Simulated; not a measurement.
Method: DFT PBE, scalar-relativistic, plane waves, PAW. All cells share a 420 eV cutoff and Γ-centred k meshes spaced at most about 0.3 Å⁻¹ (about 0.25 or finer for metals, 2π included). No spin polarisation.

These are static total energies at zero pressure.

Compare these two cells of Al₄Te, each relaxed at this level.

A.

```cif
data_structure
_symmetry_space_group_name_H-M 'I4/mmm'
_symmetry_Int_Tables_number 139
_cell_length_a 3.8617
_cell_length_b 3.8617
_cell_length_c 13.9323
_cell_angle_alpha 90.000
_cell_angle_beta 90.000
_cell_angle_gamma 90.000
_cell_volume 207.76
loop_
_atom_site_label
_atom_site_type_symbol
_atom_site_symmetry_multiplicity
_atom_site_Wyckoff_symbol
_atom_site_fract_x
_atom_site_fract_y
_atom_site_fract_z
_atom_site_occupancy
Al1 Al 4 d 0.50000 0.00000 0.25000 1
Al2 Al 4 e 0.00000 0.00000 0.39603 1
Te1 Te 2 a 0.00000 0.00000 0.00000 1
```

B.

```cif
data_structure
_symmetry_space_group_name_H-M 'P4/nmm:1'
_symmetry_Int_Tables_number 129
_cell_length_a 5.2856
_cell_length_b 5.2856
_cell_length_c 8.2188
_cell_angle_alpha 90.000
_cell_angle_beta 90.000
_cell_angle_gamma 90.000
_cell_volume 229.62
loop_
_atom_site_label
_atom_site_type_symbol
_atom_site_symmetry_multiplicity
_atom_site_Wyckoff_symbol
_atom_site_fract_x
_atom_site_fract_y
_atom_site_fract_z
_atom_site_occupancy
Al1 Al 2 a 0.00000 0.00000 0.00000 1
Al2 Al 2 c 0.00000 0.50000 0.53999 1
Al3 Al 4 f 0.00000 0.00000 0.33698 1
Te1 Te 2 c 0.00000 0.50000 0.08493 1
```

Task: Which would you expect to be lower, and how large is the difference?

Result: A is lower, by 114 meV/atom. A has space group I4/mmm (No. 139), 20.8 Å³/atom and no gap on its mesh; B has space group P4/nmm (No. 129), 23.0 Å³/atom and no gap. Counting Al atoms around Te (those within 1.25 times the shortest such distance or 1.15 times the sum of covalent radii; a plus sign parts nearer from farther groups; the shortest distance is added where it is long for a bond), A has Te 8 from 3.1 Å and B has Te 4+4. The denser one is the lower, and pressure would at first widen the difference. Even the lower one lies +0.16 eV/atom against the reference forms of the elements (uncorrected), so neither is stable at this level. Both come from invented guesses.

Spin–orbit coupling, which can matter for Te, is left out. Cells relaxed within their symmetry can be saddle points.
